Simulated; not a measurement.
## Relaxing manganese (simple cubic)

All numbers below come from an electronic-structure code, DFT, LDA (PW92), plane waves (420 eV) with PAW, scalar-relativistic. The PAW files were generated under PBE, with cores re-solved for the functional.

k-point mesh 13×13×13, Fermi-Dirac smearing 0.05 eV, starting moments 3.00 μB. Cell and atoms relax.

Starting structure:

```yaml
crystal:
  lattice:
    - [2.3324620846, 0.0, 0.0]
    - [0.0, 2.3324620846, 0.0]
    - [0.0, 0.0, 2.3324620846]
  atoms:
    - { symbol: Mn, position: [0.0, 0.0, 0.0], spin: 3.0 }
hamiltonian:
  xc: lda
  pseudopotentials:
    kind: paw
    paw:
      Mn: "pseudopotentials/Mn.paw"
basis:
  ecutwfc: 420
  fft_grid_basis: typed
kpoints:
  mp_grid: { grid: [13, 13, 13], shift: [0, 0, 0] }
magnetization:
  spin_polarized: true
scf:
  occupations: { method: fermi_dirac, width: 0.05 }
relax:
  max_steps: 60
  f_tol: 0.01
  cell: {}
```

Q: What cell does the relaxation end in?

A: Pm-3m with a = 2.229 Å; 11.07 Å³ per atom against 12.69 at the start (-12.8 %).

Q: How much energy does the relaxation gain?

A: 147.0 meV per atom.

Q: Which magnetic state does it end in?

A: non-magnetic.

Run time: the run behind this needed 9.4 s on 2 threads of Arm Neoverse V1. The host was shared with other jobs. The program was a development build.
